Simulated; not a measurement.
**Ta₂C at a changed volume — ¹⁸¹Ta nuclear quadrupole resonance**

Cell: a COD entry, relaxed with PBE at fixed cell and then changed (volume scaled by 1.06, ions relaxed).

```
CELL_PARAMETERS angstrom
3.16682 0.00000 0.00000
-1.58341 2.74254 0.00000
0.00000 0.00000 5.04341
ATOMIC_POSITIONS crystal
Ta 0.33333 0.66667 0.25006
Ta 0.66667 0.33333 0.74994
C 0.00000 0.00000 0.00000
```

Sites (sets of like atoms) are named by element and the number of their first atom in this list.

The numbers come from a DFT calculation (PBE, plane waves and PAW, scalar-relativistic, 420 eV cutoff, Γ-centred 17×17×10 k-points, Fermi–Dirac smearing 0.05 eV).

¹⁸¹Ta: I = 7/2, Q = 3170 mb (year-2017 value). Static lattice, zero field.

Task: The simulated lines lie at 41.9, 83.8, 125.7 MHz. What are |C_Q|, η and |V_zz| at Ta?

Result: For I = 7/2 and η = 0 the lines are |C_Q|/14 times 1, 2 and 3; η shifts the lowest up most. Here |C_Q| = 587 MHz, η = 0.00 and |V_zz| = 7.65 × 10²¹ V/m². The calculation gives V_zz negative; the lines don't show the sign. The site has 3 C at 2.22 Å.

An axis of threefold or higher order runs through Ta, so V_zz lies along it and η is zero.

The run finds no gap above 0.1 eV (a metal, or nearly one), so the gradients can move by 10 % or more with the k-mesh. Without spin–orbit coupling the gradients at and beside Ta can be off by some per cent, at some sites by more. With these PAW files V_zz is typically within 2 to 3 % of all-electron values, but misses above 10 % occur on Ta. At this changed cell the PBE pressure is -10 GPa.

Run time: the run behind this (3 atoms in its input) took 40 s (wall time) on one thread of Intel Xeon Platinum 8259CL (Skylake/Cascade Lake), with a peak memory of 0.63 GiB. The command was `dft run input.yaml --threads 1 --pin off --max-ram 3072MiB --backend cpu --events-out ev --progress --plain --runs-dir out`. The host was shared, so the time is rough. The program was a development build.
